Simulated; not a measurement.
This trial cell of Be₃Te₄ was written down by chemical analogy (P-43m, No. 215). Its size is a guess.

```
CELL_PARAMETERS angstrom
5.35000 0.00000 0.00000
0.00000 5.35000 0.00000
0.00000 0.00000 5.35000
ATOMIC_POSITIONS crystal
Be 0.50000 0.00000 0.50000
Be 0.00000 0.50000 0.50000
Be 0.50000 0.50000 0.00000
Te 0.75000 0.25000 0.75000
Te 0.75000 0.75000 0.25000
Te 0.25000 0.75000 0.75000
Te 0.25000 0.25000 0.25000
```

All numbers below come from DFT PBE, scalar-relativistic, plane waves, PAW. Cutoff 420 eV, Gaussian smearing, Γ-centred meshes. Cell and atoms relax first on a coarse mesh, the cell is then made exact in the group found at 0.06 to 0.08 Å, and last on a converged mesh; the steps can't lower the symmetry of their start. No spin polarisation.

A guess keeps its type if space group and coordination stay and the shape of the cell changes little (axis ratios within about 15 %, angles within 6°); the volume may change.

Problem. Does this structure survive the relaxation?

Solution. It keeps its type. The symmetry stays P-43m (No. 215). The volume per atom grows by 12.9 %, from 21.9 to 24.7 Å³. The shortest distance goes from 2.32 Å (Be–Te) to 2.42 Å (Be–Te). Counting neighbours within 15 % of an atom's shortest distance, the start has Be 4, Te 3 and the end Be 4, Te 3.

The zero of energy is the elements' standard structures at the same level; no fitted shifts are applied.

Problem. At what energy does it end?

Solution. −0.14 eV/atom.

The last run used a 6×6×6 mesh for its 7-atom cell and Gaussian smearing of 0.10 eV. Spin–orbit coupling, which can matter for Te, is left out. The reference form of Te is held partly by dispersion forces, which this level lacks. Symmetry constrained the relaxation, so the result can be a saddle point. Another cell of the same search, in Pmm2, lies 66 meV/atom lower, so this cell isn't the stable form at this level.

Timing: 3 of the runs behind this (PBE cell relaxation; inputs of 7 to 14 atoms) needed 9.7 s to 2.2 min of wall time each, on 1 to 4 threads of AMD EPYC 7R43 (Zen 3). Launch command of the longest: `dft run input.yaml --threads 4 --pin off --max-ram 10240MiB --backend cpu --events-out ev --progress --plain --runs-dir out`. The hosts were shared, and the program was a development build.
